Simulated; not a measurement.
# O started in the widest void in zincblende MgS, 65 atoms, charge +1

All numbers come from an electronic-structure code (PAW, plane waves, no spin–orbit coupling) at the single k point (¼, ¼, ¼) without its symmetry partners. The atoms were relaxed with PBEsol in a fixed cell; other functionals are single points on those atoms unless said otherwise. The valence top and gap of the host come from its small cell on a dense mesh, with the band extrema sought between the mesh points, lined up by the mean potential, PBEsol gap 3.32 eV, r²SCAN gap 4.17 eV. The charge correction uses an assumed dielectric constant of 8.

Relaxed structure:

```
Mg S O
1.0
    11.30307    0.00000    0.00000
     0.00000   11.30307    0.00000
     0.00000    0.00000   11.30307
Mg S O
32 32 1
Direct
  0.99840 0.99851 0.99835
  0.00276 0.00274 0.50176
  0.00252 0.50217 0.00210
  0.99693 0.50427 0.50404
  0.50192 0.00226 0.00206
  0.50447 0.99712 0.50418
  0.50460 0.50485 0.99686
  0.49185 0.49204 0.49146
  0.24554 0.24566 0.99594
  0.26038 0.26051 0.49005
  0.24813 0.74855 0.00161
  0.24680 0.75374 0.50355
  0.74880 0.24862 0.00176
  0.75355 0.24671 0.50380
  0.75172 0.75177 0.99868
  0.74920 0.74923 0.50217
  0.24627 0.99640 0.24573
  0.24844 0.00220 0.74811
  0.25979 0.49077 0.25965
  0.24705 0.50366 0.75314
  0.74833 0.00224 0.24823
  0.75170 0.99918 0.75119
  0.75406 0.50407 0.24651
  0.74868 0.50248 0.74882
  0.99642 0.24637 0.24618
  0.00224 0.24834 0.74796
  0.00216 0.74864 0.24791
  0.99899 0.75161 0.75136
  0.49137 0.25945 0.25926
  0.50323 0.24759 0.75339
  0.50369 0.75394 0.24666
  0.50242 0.74901 0.74882
  0.12341 0.12374 0.12367
  0.13143 0.13138 0.61939
  0.13115 0.61982 0.13079
  0.12453 0.62656 0.62629
  0.62009 0.13095 0.13032
  0.62634 0.12471 0.62674
  0.62675 0.62693 0.12445
  0.62065 0.62072 0.62025
  0.37513 0.37485 0.11452
  0.37581 0.37604 0.63358
  0.37521 0.87517 0.12363
  0.37564 0.87540 0.62623
  0.87538 0.37552 0.12368
  0.87519 0.37557 0.62635
  0.87514 0.87533 0.12586
  0.87609 0.87596 0.62451
  0.37501 0.11511 0.37451
  0.37541 0.12413 0.87503
  0.37592 0.63446 0.37536
  0.37555 0.62654 0.87520
  0.87515 0.12410 0.37514
  0.87543 0.12607 0.87492
  0.87548 0.62683 0.37530
  0.87578 0.62491 0.87551
  0.11523 0.37513 0.37476
  0.12411 0.37537 0.87495
  0.12408 0.87523 0.37512
  0.12603 0.87550 0.87483
  0.63468 0.37592 0.37536
  0.62658 0.37559 0.87526
  0.62666 0.87550 0.37536
  0.62491 0.87593 0.87544
  0.37414 0.37211 0.36851
```

Chemical potentials μ are those of reference phases of the elements at zero temperature by the same functional (the usual solids, diamond for C, grey Sn, and the molecules H2, N2, O2, F2, Cl2, Br2 and S8).

```tsv
functional	E(defect) − E(host) − Σ nμ + q·E_VBM (eV)	monopole (eV)	alignment (eV)	formation energy at E_F = VBM (eV)	moment (μB)	wall time, shared host
PBEsol	1.23	0.23	0.00	1.46	3.0	29 s on NVIDIA H100 (relaxation)
```

Estimate the formation energy and moment that r²SCAN gives on these atoms.

1.65 eV at E_F = VBM (1.41 eV before the monopole term 0.23 eV and the alignment 0.01 eV), moment 3.0 μB.

How does the monopole term follow by hand for this cubic cell?

q²·α·e²/(4πε₀)/(2εL) with the Madelung constant α = 2.837 and e²/4πε₀ = 14.40 eV·Å: 1 × 2.837 × 14.40 / (2 × 8 × 11.303) = 0.23 eV.

r²SCAN one-electron levels near the gap (the ten most localised at most), from the host's valence top, not corrected for the charge's images:

```tsv
level (eV)	spin	filling	atoms sharing it	element of the atom with most weight
-0.28	up	1.00	24.5	spread
-0.26	down	1.00	17.8	S
-0.24	up	1.00	25.5	spread
-0.24	up	1.00	27.6	spread
-0.21	down	1.00	29.6	spread
-0.13	up	1.00	30.2	spread
-0.13	up	1.00	30.3	spread
0.26	down	0.00	8.8	O
0.31	down	0.00	7.7	O
0.32	down	0.00	5.7	O
```

The charge may sit partly in a band of the host, at the cell's one k point and not at the band edge; then the formation energy is too high and the charge correction doesn't apply as it stands.

All elements are taken at their own reference at once; growth conditions shift these energies, within the limits that competing phases set.

One k point and a cell of this size can leave errors of several tenths of an eV in such numbers.
